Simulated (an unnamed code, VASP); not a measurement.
**Two plane-wave programs on C**

INCAR

```
  PREC = Accurate
  ENCUT = 600
  EDIFF = 1E-7
  ISMEAR = 0
  SIGMA = 0.1
  LREAL = F
  LASPH = T
  NELM = 80
  ALGO = Normal
  ISIF = 3
  LWAVE = F
  LCHARG = F
  GGA = PE
  IBRION = 2
  NSW = 90
  EDIFFG = -0.04
```

File KPOINTS:

```
regular mesh
0
Gamma
  3 3 12
```

POSCAR

```
C
1.0
    7.0883386389      0.0000000000      0.0000000000
   -3.5441693195      6.1386813320      0.0000000000
    0.0000000000      0.0000000000      1.2731892068
C
3
Direct
    0.0000000000      0.0000000000      0.0000000000
    0.3333333333      0.6666666667      0.5000000000
    0.6666666667      0.3333333333      0.5000000000
```

Input for the unnamed code:

```yaml
crystal:
  lattice:
    - [7.0883386389, 0.0, 0.0]
    - [-3.5441693195, 6.138681332, 0.0]
    - [0.0, 0.0, 1.2731892068]
  atoms:
    - { symbol: C, position: [0.0, 0.0, 0.0] }
    - { symbol: C, position: [0.3333333333, 0.6666666667, 0.5] }
    - { symbol: C, position: [0.6666666667, 0.3333333333, 0.5] }
basis:
  ecutwfc: 420
kpoints:
  mp_grid: { grid: [3, 3, 12] }
hamiltonian:
  xc: pbe
scf:
  occupations: { method: gaussian, width: 0.1 }
  lower_state_search: "off"
output:
  forces: true
  stress: true
  eigenvalues: true
relax:
  adjacent_minimum: "off"
  f_tol: 0.04
  max_steps: 70
  cell: { stress_tol: 0.4 }
```

Alike in both runs: task relaxation of cell and atoms; functional PBE; k mesh 3 × 3 × 12; occupations gaussian, width 0.1 eV; no spin polarisation.

|  | VASP | unnamed code |
| --- | --- | --- |
| version | VASP 6.6.1 | unnamed code |
| potentials or method | VASP PAW PBE potentials, release 64 (C) | scalar-relativistic, plane waves, PAW |
| plane-wave cutoff (eV) | 600 | 420 |
| valence electrons in the cell | 12 | 12 |

```tsv
	VASP	unnamed code	unnamed code less VASP
gap on the k mesh at the Fermi level, each at its own relaxed structure (eV)	none	none	-
relaxed volume (Å³/atom)	12.29	12.55	+0.258
relaxed cell length with the largest relative difference (Å)	5.753	5.812	+0.0588
energy change over the relaxation (meV/atom)	-63	-57	+6.1
```

A gap of «none» marks a metal or a gap that the smearing closes.

Caveats: the k mesh is coarse (spacing up to 0.41 Å⁻¹), so the values aren't converged; the volume moved by over 15 %.
